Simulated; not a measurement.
A plane-wave DFT run (scalar-relativistic PAW potentials unless the input names others): input and command.

```yaml
crystal:
  lattice:
    - [4.0578652287, 0.0, 0.0]
    - [0.0, 4.0578652287, 0.0]
    - [0.0, 0.0, 5.7950339645]
  atoms:
    - { symbol: Si, position: [0.0, 0.0, 0.0] }
    - { symbol: Sn, position: [0.5, 0.5, 0.5] }
    - { symbol: Ge, position: [0.5, 0.0, 0.7759061627] }
    - { symbol: Ge, position: [0.0, 0.5, 0.2240938373] }
basis:
  ecutwfc: 420
kpoints:
  mp_grid: { grid: [10, 10, 8] }
hamiltonian:
  xc: pbe
  hubbard: { sites: [{ species: Sn, l: f, u_eff: 4.0 }] }
scf:
  occupations: { method: fermi_dirac, width: 0.15 }
  max_iter: 100
output:
  forces: true
  eigenvalues: true
  stress: true
```

```bash
dft run input.yaml --threads 2 --pin off --max-ram 7168MiB --backend cpu --events-out ev --progress --plain --runs-dir out
```

Task: Will this input run?

Result: The program refuses it, because of a U on a shell that isn't there (hamiltonian.hubbard: not typed → {"sites": [{"species": "Sn", "l": "f", "u_eff": 4.0}]}). Without that key it is accepted.

Abridged log:
```
Error: inconsistent input (hamiltonian.hubbard.sites[].l, hamiltonian.hubbard.sites[].shell): the file of Sn doesn't list 4f, and it can't be added: PBE doesn't bind the shell 4f of the free atom, whose level lies at +1.05 eV. Type an atom or ion with it (hamiltonian.pseudopotentials.projection_atoms), take another file or name another shell
```